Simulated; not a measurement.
# ScAs (rocksalt type): from bands to localised orbitals

Aim: build maximally localised Wannier functions for ScAs (rocksalt type) from several sets of trial orbitals, and check spreads and centres, and how well the models interpolate the bands. The runs, in order: PBE, anion s p, 6×6×6; PBE, anion s p, 4×4×4; PBE, anion s p, 8×8×8; PBE, anion p, 6×6×6; PBE, metal d and anion p, 6×6×6; PBE, metal d and anion p, disentangled, 6×6×6; PBE, metal d, 6×6×6; r2SCAN, anion s p, 6×6×6; r2SCAN, metal d, 6×6×6; r2SCAN, metal d and anion p, 6×6×6 (level, trial orbitals, Wannier mesh).

Program: an electronic-structure code. Level of theory: plane waves, PAW. These are calculated values, not measurements.

2 further runs of the same task are left out: 2 that didn't finish. Runs told in other sessions of the task aren't counted.

### 1 The system as given

It takes space group Fm-3m (No. 225, cubic). The conventional cell has a = 5.474 Å, b = 5.474 Å, c = 5.474 Å, α = 90.00°, β = 90.00°, γ = 90.00°. Sc (site symmetry m-3m) has 6 As at 2.74 Å in its first shell of neighbours. As (site symmetry m-3m) is surrounded by 6 Sc at 2.74 Å.

As a file:

```cif
data_structure
_symmetry_space_group_name_H-M 'Fm-3m'
_symmetry_Int_Tables_number 225
_cell_length_a 5.4743
_cell_length_b 5.4743
_cell_length_c 5.4743
_cell_angle_alpha 90.000
_cell_angle_beta 90.000
_cell_angle_gamma 90.000
_cell_volume 164.05
loop_
_atom_site_label
_atom_site_type_symbol
_atom_site_symmetry_multiplicity
_atom_site_Wyckoff_symbol
_atom_site_fract_x
_atom_site_fract_y
_atom_site_fract_z
_atom_site_occupancy
Sc1 Sc 4 a 0.00000 0.00000 0.00000 1
As1 As 4 b 0.50000 0.00000 0.00000 1
```

The cell was relaxed beforehand with r2SCAN; those runs aren't shown.

### 2 PBE, anion s p, 6×6×6

Contents of input.yaml:

```yaml
crystal:
  lattice:
    - [0.0, 2.7371433434, 2.7371433434]
    - [2.7371433434, 0.0, 2.7371433434]
    - [2.7371433434, 2.7371433434, 0.0]
  atoms:
    - { symbol: Sc, position: [0.0, 0.0, 0.0] }
    - { symbol: As, position: [0.5, 0.5, 0.5] }
kpoints:
  mp_grid: { grid: [6, 6, 6] }
  band_path:
    path:
      - [[0.0, 0.0, 0.0], [0.5, -8.376647352538e-35, 0.5], [0.625, 0.25, 0.625]]
      - [[0.375, 0.375, 0.75], [0.0, 0.0, 0.0], [0.5, 0.5, 0.5], [0.5, 0.25, 0.75], [0.5, -8.376647352538e-35, 0.5]]
    npoints: 10
hamiltonian:
  xc: pbe
scf:
  occupations: { method: fermi_dirac, width: 0.02 }
  n_extra_bands: 6
output:
  forces: false
  stress: false
  eigenvalues: true
  wannier:
    kmesh: [6, 6, 6]
    projections: [{ species: As, l: s, shell: 4 }, { species: As, l: p, shell: 4 }]
    minimise: true
    write_hr: true
    conv_tol: 1.0e-08
    max_iter: 3000
```

Command:

```
$ dft run input.yaml --threads 4 --pin off --max-ram 3686MiB --backend cpu --events-out ev --progress --plain --runs-dir out
```

Log, shortened:

```text
Warning: RAYON_NUM_THREADS=4 ignored (pool sized by the plan → 4); use --threads N
scf.n_extra_bands = 6 over 13 filled bands (N_el = 26.0): the run solves 19 bands
[...]
Pseudopotentials: kind: paw
Pseudopotential: Sc, paw, valence charge 11, recommended cutoff 420 eV (normal), Sc.paw
Pseudopotential: As, paw, valence charge 15, recommended cutoff 420 eV (normal), As.paw
Functional definition: PBE
[...]
Crystal: 2 atoms, lattice volume = 41.013 Å³
Basis set: ecut = 420 eV, 821 PW (Γ)
Bands: 19, of which v1, the nominal top of the filled ones, is band 13 counted from 1 (12 counted from 0)
Symmetry: 48 space group operations
Space group: Fm-3m (ITA 225), of the structure as read, at distance tolerance 3.4e-5 Å
k-points: 16 of 216
[...]
SCF converged after 6 iterations
Free energy (F): -6994.701380 eV
[...]
E sigma→0 (E₀):  -6994.700782 eV
Entropy (-TS):   -0.001196 eV (-0.598 meV/atom)
Fermi energy:    10.767803 eV
[...]
--- Band table (eV; the first three rows and the last of 16) ---
  k-point 0: bands = ["-38.5924", "-23.5987", "-23.5987", "-23.5825", "-23.5825", "-23.5825", "-17.1888", "-17.1888", "-17.1888", "-0.6042", "11.9282", "11.9282", "11.9282", "12.0029", "12.0029", "12.0029", "12.4180", "12.4180", "15.9395"]
[...]
Wannier search: line search 1 of at most 3000: gauge-dependent spread (as the search counts it) 3.0113266 Å², largest recent change 1.8e-1 Å² and fall left 3.1e-4 Å² against conv_tol 1.0e-8 Å², 0 stops escaped
WARN: <dir> 144 periodic images of 144 elements of H(R) lie 4.88e-4 to 1.95e-3 Å beyond their element's nearest image, near the 9.77e-4 Å window within which an element is shared among its images; whether they share it moves the interpolated H(k) by 1.5e-2 eV (Frobenius norm, root mean [...]
```

It took 1.5 s on 4 threads of Arm Neoverse V1, shared host; peak memory 0.32 GiB.

wannier.win, as written (k points left out):

```
! dft wannier90 interface
! projections by site (counted from 0) and shell: 1 4S, 1 4P
! states of the run's bands (counted from 1): 10-13
! their least projectability: 0.6767
num_bands = 4
num_wann  = 4
num_iter  = 2000
conv_tol = 1e-8
conv_window = 5
guiding_centres = true
write_hr = true

begin unit_cell_cart
Ang
  0.0  2.7371433434  2.7371433434
  2.7371433434  0.0  2.7371433434
  2.7371433434  2.7371433434  0.0
end unit_cell_cart

begin atoms_frac
Sc  0.0  0.0  0.0
As  0.5  0.5  0.5
end atoms_frac

mp_grid = 6 6 6
```

wannier.win names the bands that the functions span: 10-13 (counted from 1; 13 are filled by count, though the bands overlap).

The head of wannier.spreads.toml:

```toml
omega_i_ang2 = 8.993789167565254
omega_d_ang2 = 0.0014733600138874248
omega_od_ang2 = 1.8009756380713091
omega_total_ang2 = 10.79623816565045
least_projectability = 0.6767451545518448
b_vectors_match_mmn = true
n_iter = 57
converged = true
rejected_fitted_steps = 2
```

The functions (centres in Å, on-site energies from the highest level of the last filled band):

```csv
n,x,y,z,spread (Å²),on-site (eV),nearest atoms,distance (Å)
1,2.384,2.241,2.737,2.699,-5.246,As2,0.61
2,3.090,2.737,3.233,2.699,-5.246,As2,0.61
3,3.090,2.737,2.241,2.699,-5.246,As2,0.61
4,2.384,3.233,2.738,2.699,-5.246,As2,0.61
```

The largest hoppings ⟨m, 0|H|n, R⟩, one of each Hermitian pair (signs follow the phases of the functions):

```
m  n       R  distance (Å)  t (eV)
1  4   0 0 0          0.99  -1.954
2  3   0 0 0          0.99  -1.954
3  4   0 0 0          0.99  -1.952
2  4   0 0 0          0.99  -1.952
1  3   0 0 0          0.99  -1.952
1  2   0 0 0          0.99  -1.952
2  2   0 1 0          3.87   0.339
4  4  1 -1 0          3.87   0.339
1  1   0 0 1          3.87   0.339
3  3  1 0 -1          3.87   0.339
4  2  1 -1 0          3.06  -0.299
4  3  1 0 -1          3.06  -0.299
2  1   0 1 0          3.07  -0.299
3  1   0 0 1          3.07  -0.299
```

Interpolated bands at the corners of the path, eV from the highest level of the last filled band:

```csv
point,e1,e2,e3,e4
Γ,-12.53,0.00,0.00,0.00
X,-11.00,-4.61,-1.86,-1.86
U,-10.84,-4.27,-4.09,-2.45
K,-10.84,-4.27,-4.09,-2.45
Γ,-12.53,0.00,0.00,0.00
L,-10.88,-5.75,-2.85,-2.85
W,-10.81,-3.94,-3.94,-3.35
X,-11.00,-4.61,-1.86,-1.86
```

Along the path each interpolated band stays within 0.02, 0.21, 0.19, 0.23 eV of the nearest computed level, from the lowest band up.

### 3 PBE, anion s p, 4×4×4

Edit input.yaml of step 2 so:

```diff
@@ -25,3 +25,3 @@
   wannier:
-    kmesh: [6, 6, 6]
+    kmesh: [4, 4, 4]
     projections: [{ species: As, l: s, shell: 4 }, { species: As, l: p, shell: 4 }]
@@ -31 +31,5 @@
     max_iter: 3000
+  write_density: true
+  write_potential: true
+  elf: true
+  volumetric_format: npy
```

Command:

```
$ dft run input.yaml --threads 4 --pin off --max-ram 3686MiB --backend cpu --events-out ev --progress --plain --runs-dir out
```

Log, shortened:

```text
Warning: RAYON_NUM_THREADS=4 ignored (pool sized by the plan → 4); use --threads N
scf.n_extra_bands = 6 over 13 filled bands (N_el = 26.0): the run solves 19 bands
[...]
[... 4 set-up lines as earlier in the session ...]
[...]
Crystal: 2 atoms, lattice volume = 41.013 Å³
Basis set: ecut = 420 eV, 821 PW (Γ)
Bands: 19, of which v1, the nominal top of the filled ones, is band 13 counted from 1 (12 counted from 0)
[...]
  k-point 0: bands = ["-38.5924", "-23.5987", "-23.5987", "-23.5825", "-23.5825", "-23.5825", "-17.1888", "-17.1888", "-17.1888", "-0.6042", "11.9282", "11.9282", "11.9282", "12.0029", "12.0029", "12.0029", "12.4180", "12.4180", "15.9395"]
[...]
Wannier search: line search 1 of at most 3000: gauge-dependent spread (as the search counts it) 2.7288077 Å², largest recent change 1.1e-1 Å² and fall left 4.1e-4 Å² against conv_tol 1.0e-8 Å², 0 stops escaped
WARN: <dir> 16 periodic images of 16 elements of H(R) lie 4.88e-4 to 1.95e-3 Å beyond their element's nearest image, near the 9.77e-4 Å window within which an element is shared among its images; whether they share it moves the interpolated H(k) by 3.6e-2 eV (Frobenius norm, root mean [...]
```

It took 1.2 s on 4 threads of Arm Neoverse V1, shared host; peak memory 0.3 GiB.

wannier.win names the bands that the functions span: 10-13 (counted from 1; 13 are filled by count, though the bands overlap).

The head of wannier.spreads.toml:

```toml
omega_i_ang2 = 7.598743733502026
omega_d_ang2 = 0.0038890601532308743
omega_od_ang2 = 1.597541165461521
omega_total_ang2 = 9.200173959116778
least_projectability = 0.7096228021426862
b_vectors_match_mmn = true
n_iter = 51
converged = true
rejected_fitted_steps = 2
```

The functions (centres in Å, on-site energies from the highest level of the last filled band):

```csv
n,x,y,z,spread (Å²),on-site (eV),nearest atoms,distance (Å)
1,2.373,3.101,3.101,2.300,-5.231,As2,0.63
2,3.101,3.101,2.373,2.300,-5.231,As2,0.63
3,2.373,2.373,2.373,2.300,-5.231,As2,0.63
4,3.101,2.373,3.101,2.300,-5.231,As2,0.63
```

Along the path each interpolated band stays within 0.04, 0.35, 0.35, 0.39 eV of the nearest computed level, from the lowest band up.

### 4 PBE, anion s p, 8×8×8

Edit input.yaml of step 3 so:

```diff
@@ -25,3 +25,3 @@
   wannier:
-    kmesh: [4, 4, 4]
+    kmesh: [8, 8, 8]
     projections: [{ species: As, l: s, shell: 4 }, { species: As, l: p, shell: 4 }]
@@ -31,5 +31 @@
     max_iter: 3000
-  write_density: true
-  write_potential: true
-  elf: true
-  volumetric_format: npy
```

Command:

```
$ dft run input.yaml --threads 4 --pin off --max-ram 3686MiB --backend cpu --events-out ev --progress --plain --runs-dir out
```

Log, shortened:

```text
Warning: RAYON_NUM_THREADS=4 ignored (pool sized by the plan → 4); use --threads N
scf.n_extra_bands = 6 over 13 filled bands (N_el = 26.0): the run solves 19 bands
[...]
[... 4 set-up lines as earlier in the session ...]
[...]
Crystal: 2 atoms, lattice volume = 41.013 Å³
Basis set: ecut = 420 eV, 821 PW (Γ)
Bands: 19, of which v1, the nominal top of the filled ones, is band 13 counted from 1 (12 counted from 0)
[...]
  k-point 0: bands = ["-38.5924", "-23.5987", "-23.5987", "-23.5825", "-23.5825", "-23.5825", "-17.1888", "-17.1888", "-17.1888", "-0.6042", "11.9282", "11.9282", "11.9282", "12.0029", "12.0029", "12.0029", "12.4180", "12.4180", "15.9395"]
[...]
Wannier search: line search 1 of at most 3000: gauge-dependent spread (as the search counts it) 3.1549186 Å², largest recent change 2.3e-1 Å² and fall left 1.4e-4 Å² against conv_tol 1.0e-8 Å², 0 stops escaped
WARN: <dir> 156 periodic images of 156 elements of H(R) lie 4.88e-4 to 1.95e-3 Å beyond their element's nearest image, near the 9.77e-4 Å window within which an element is shared among its images; whether they share it moves the interpolated H(k) by 4.1e-3 eV (Frobenius norm, root mean [...]
```

Wall time 2.5 s (4 threads of Arm Neoverse V1, shared host); peak memory 0.39 GiB.

wannier.win names the bands that the functions span: 10-13 (counted from 1; 13 are filled by count, though the bands overlap).

The head of wannier.spreads.toml:

```toml
omega_i_ang2 = 9.813936791864421
omega_d_ang2 = 0.0012349110946300633
omega_od_ang2 = 1.8997628502187522
omega_total_ang2 = 11.714934553177804
least_projectability = 0.6630339574836878
b_vectors_match_mmn = true
n_iter = 77
converged = true
rejected_fitted_steps = 1
```

The functions (centres in Å, on-site energies from the highest level of the last filled band):

| n | x | y | z | spread (Å²) | on-site (eV) | nearest atoms | distance (Å) |
| --- | --- | --- | --- | --- | --- | --- | --- |
| 1 | 3.085 | 3.086 | 2.389 | 2.927 | -5.245 | As2 | 0.60 |
| 2 | 2.854 | 2.854 | 3.313 | 2.929 | -5.250 | As2 | 0.60 |
| 3 | 2.161 | 2.854 | 2.620 | 2.929 | -5.250 | As2 | 0.60 |
| 4 | 2.855 | 2.161 | 2.619 | 2.929 | -5.250 | As2 | 0.60 |

Along the path each interpolated band stays within 0.01, 0.11, 0.14, 0.17 eV of the nearest computed level, from the lowest band up.

### 5 PBE, anion p, 6×6×6

Edit input.yaml of step 4 so:

```diff
@@ -25,4 +25,4 @@
   wannier:
-    kmesh: [8, 8, 8]
-    projections: [{ species: As, l: s, shell: 4 }, { species: As, l: p, shell: 4 }]
+    kmesh: [6, 6, 6]
+    projections: [{ species: As, l: p, shell: 4 }]
     minimise: true
```

Command:

```
$ dft run input.yaml --threads 4 --pin off --max-ram 3686MiB --backend cpu --events-out ev --progress --plain --runs-dir out
```

Log, shortened:

```text
Warning: RAYON_NUM_THREADS=4 ignored (pool sized by the plan → 4); use --threads N
scf.n_extra_bands = 6 over 13 filled bands (N_el = 26.0): the run solves 19 bands
[...]
[... 4 set-up lines as earlier in the session ...]
[...]
Crystal: 2 atoms, lattice volume = 41.013 Å³
[...]
Fermi energy:    10.767803 eV
[...]
--- Band table (eV; the first three rows and the last of 16) ---
  k-point 0: bands = ["-38.5924", "-23.5987", "-23.5987", "-23.5825", "-23.5825", "-23.5825", "-17.1888", "-17.1888", "-17.1888", "-0.6042", "11.9282", "11.9282", "11.9282", "12.0029", "12.0029", "12.0029", "12.4180", "12.4180", "15.9395"]
[...]
Wannier search: line search 1 of at most 3000: gauge-dependent spread (as the search counts it) 0.5004775 Å², largest recent change 1.1e-3 Å² and fall left 3.9e-7 Å² against conv_tol 1.0e-8 Å², 0 stops escaped
```

Run time: 1.4 s. Hardware: 4 threads of Arm Neoverse V1, shared host; peak memory 0.32 GiB.

wannier.win names the bands that the functions span: 11-13 (counted from 1; 13 are filled by count, though the bands overlap).

The head of wannier.spreads.toml:

```toml
omega_i_ang2 = 10.21927833555041
omega_d_ang2 = 0.000000000000005344856727679077
omega_od_ang2 = 0.48722697422266376
omega_total_ang2 = 10.706505309773078
least_projectability = 0.6754489690744632
b_vectors_match_mmn = true
n_iter = 43
converged = true
rejected_fitted_steps = 0
```

The functions (centres in Å, on-site energies from the highest level of the last filled band):

```csv
n,x,y,z,spread (Å²),on-site (eV),nearest atoms,distance (Å)
1,2.737,2.737,2.737,3.569,-3.270,As2,0.00
2,2.737,2.737,2.737,3.569,-3.270,As2,0.00
3,2.737,2.737,2.737,3.569,-3.270,As2,0.00
```

The largest hoppings ⟨m, 0|H|n, R⟩, one of each Hermitian pair (signs follow the phases of the functions):

| m | n | R | distance (Å) | t (eV) |
| --- | --- | --- | --- | --- |
| 1 | 1 | 0 1 0 | 3.87 | 0.437 |
| 2 | 2 | 0 1 -1 | 3.87 | 0.437 |
| 3 | 3 | 1 -1 0 | 3.87 | 0.437 |
| 3 | 2 | 1 0 -1 | 3.87 | -0.276 |
| 2 | 3 | 1 0 -1 | 3.87 | -0.276 |
| 3 | 1 | 1 0 0 | 3.87 | 0.276 |
| 1 | 3 | 1 0 0 | 3.87 | 0.276 |
| 2 | 1 | 0 0 1 | 3.87 | 0.276 |
| 1 | 2 | 0 0 1 | 3.87 | 0.276 |
| 3 | 3 | 1 0 0 | 3.87 | 0.222 |
| 2 | 2 | 0 0 1 | 3.87 | 0.222 |
| 3 | 3 | 1 0 -1 | 3.87 | 0.221 |
| 2 | 2 | 1 0 -1 | 3.87 | 0.221 |
| 1 | 1 | 0 0 1 | 3.87 | 0.221 |

Interpolated bands at the corners of the path, eV from the highest level of the last filled band:

```csv
point,e1,e2,e3
Γ,0.00,0.00,0.00
X,-4.61,-1.86,-1.86
U,-4.27,-4.09,-2.45
K,-4.27,-4.09,-2.45
Γ,0.00,0.00,0.00
L,-5.75,-2.85,-2.85
W,-3.94,-3.94,-3.35
X,-4.61,-1.86,-1.86
```

Along the path each interpolated band stays within 0.19, 0.19, 0.23 eV of the nearest computed level, from the lowest band up.

(Continued in part 2 of 3.)
